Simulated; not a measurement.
Method: DFT PBE, scalar-relativistic, plane waves, PAW, and for the lanthanide a 4f-in-core norm-conserving potential. All cells share a 690 eV cutoff and Γ-centred k meshes spaced at most about 0.3 Å⁻¹ (about 0.25 or finer for metals, 2π included). No spin polarisation.

Each guess is relaxed in cell and atoms at zero pressure, on a coarse mesh first where it starts far from rest and then on a converged one. The steps can't lower the symmetry of the start, but it can rise. Energies are static (0 K, no zero-point motion).

Two unrelaxed guesses for Li3Tm:

A.

```
CELL_PARAMETERS angstrom
4.13463 0.00000 0.00000
0.00000 4.13463 0.00000
0.00000 0.00000 4.13463
ATOMIC_POSITIONS crystal
Li 0.50000 0.00000 0.50000
Li 0.00000 0.50000 0.50000
Li 0.50000 0.50000 0.00000
Tm 0.00000 0.00000 0.00000
```

B.

```
CELL_PARAMETERS angstrom
4.28809 0.00000 0.00000
-2.14405 3.71360 0.00000
0.00000 0.00000 4.11898
ATOMIC_POSITIONS crystal
Li 0.50000 0.00000 0.50000
Li 0.00000 0.50000 0.50000
Li 0.50000 0.50000 0.50000
Tm 0.00000 0.00000 0.00000
```

Problem. Where do they end, and which end is lower?

Solution. B ends lower, by 88 meV/atom. A: Pm-3m at 17.7 Å³/atom → Pm-3m (Cu3Au (L1_2) type) at 23.7 Å³/atom; B: P6/mmm at 16.4 Å³/atom → P6/mmm at 23.2 Å³/atom. Counting all near atoms (those within 1.25 times the shortest distance at each site), the end of A has Li 12, Tm 12 and the end of B has Li 10, Tm 14. End of A. Conventional cell: a = 4.560 Å. Li has 4 Tm at 3.22 Å and 8 Li at 3.22 Å; Tm is surrounded by 12 Li at 3.22 Å. End of B. Conventional cell: a = 5.822 Å, c = 3.165 Å. Li has 4 Li at 2.91 Å, 2 Li at 3.16 Å and 4 Tm at 3.31 Å; Tm is surrounded by 2 Tm at 3.16 Å and 12 Li at 3.31 Å.

Cells without such a test can be saddle points. Shaken at random and relaxed again, the end of B came back. Neither end is the lowest form computed: that has space group P4/mmm (No. 123) and lies 56 meV/atom below the better end. Even the lowest of the cells shown lies +0.17 eV/atom against the elements. Some candidate types were left out of the draw beforehand, so a known form may be missing.

The lanthanide is trivalent by construction, without f bands, f moments or other valences. The reference runs of the other elements, and any phases without the lanthanide, used 420 eV, which shifts energies against them by under 10 meV/atom. The lanthanide's reference is the lowest of its hcp, dhcp and fcc cells.
